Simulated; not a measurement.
Relaxing K4ZnAs2

Computed with an electronic-structure code, DFT PBE, scalar-relativistic, plane waves, PAW. Cutoff 420 eV, Γ-centred k mesh, Gaussian smearing, no spin polarisation in the final step.

The start puts K4ZnAs2 on the K2NiF4 structure type (I4/mmm, No. 139), with Zn in place of Ni, As in place of K, K in place of F, at a guessed volume.

```yaml
crystal:
  lattice:
    - [-2.67891, 2.67891, 8.73698]
    - [2.67891, -2.67891, 8.73698]
    - [2.67891, 2.67891, -8.73698]
  atoms:
    - { symbol: K, position: [0.50000, 0.00000, 0.50000] }
    - { symbol: K, position: [0.00000, 0.50000, 0.50000] }
    - { symbol: K, position: [0.15331, 0.15331, 0.00000] }
    - { symbol: K, position: [0.84669, 0.84669, 0.00000] }
    - { symbol: Zn, position: [0.00000, 0.00000, 0.00000] }
    - { symbol: As, position: [0.35377, 0.35377, 0.00000] }
    - { symbol: As, position: [0.64623, 0.64623, 0.00000] }
```

Cell and atoms relax at zero pressure; the relaxation can't lower the symmetry of the start. After a coarse first stage the cell is made exact in the group found at 0.06 Å.

Formation energies are uncorrected and refer to the elements' standard structures at the same level.

Question: Describe the relaxed structure.

Answer: It keeps I4/mmm (No. 139), but not the shape of the type it started on. Conventional cell: a = 6.305 Å, c = 15.542 Å. K on Wyckoff site c (2 atoms of the primitive cell) has 2 Zn at 3.15 Å and 4 As at 3.38 Å; K on Wyckoff site e (2 atoms of the primitive cell) is coordinated by 1 As at 3.10 Å and 1 Zn at 3.44 Å; Zn is coordinated by 4 K at 3.15 Å and 2 K at 3.44 Å; around As lie 1 As at 2.46 Å.

```xyz
7
Lattice="-3.1526 3.1526 7.7710 3.1526 -3.1526 7.7710 3.1526 3.1526 -7.7710" Properties=species:S:1:pos:R:3 pbc="T T T"
K     0.0000    3.1526    0.0000
K     3.1526    0.0000    0.0000
K     0.0000    0.0000    3.4427
K     0.0000    0.0000   12.0992
Zn    0.0000    0.0000    0.0000
As    0.0000    0.0000    6.5418
As    0.0000    0.0000    9.0001
```

Question: What are its volume, energy, density and gap?

Answer: The volume per atom is 44.14 Å³, the density is 2.00 g/cm³ and the energy over the elements is -0.06 eV/atom. The gap on the 8×8×8 mesh is 0 eV (a metal).

The final run used a 8×8×8 mesh on its 7-atom cell and 0.10 eV smearing. For metals, differences of a few meV/atom aren't resolved. A structure relaxed within its symmetry needn't be a true minimum.

Cost: 3 runs of about 6.8 core-minutes in all, on Arm Neoverse V2 (shared hosts).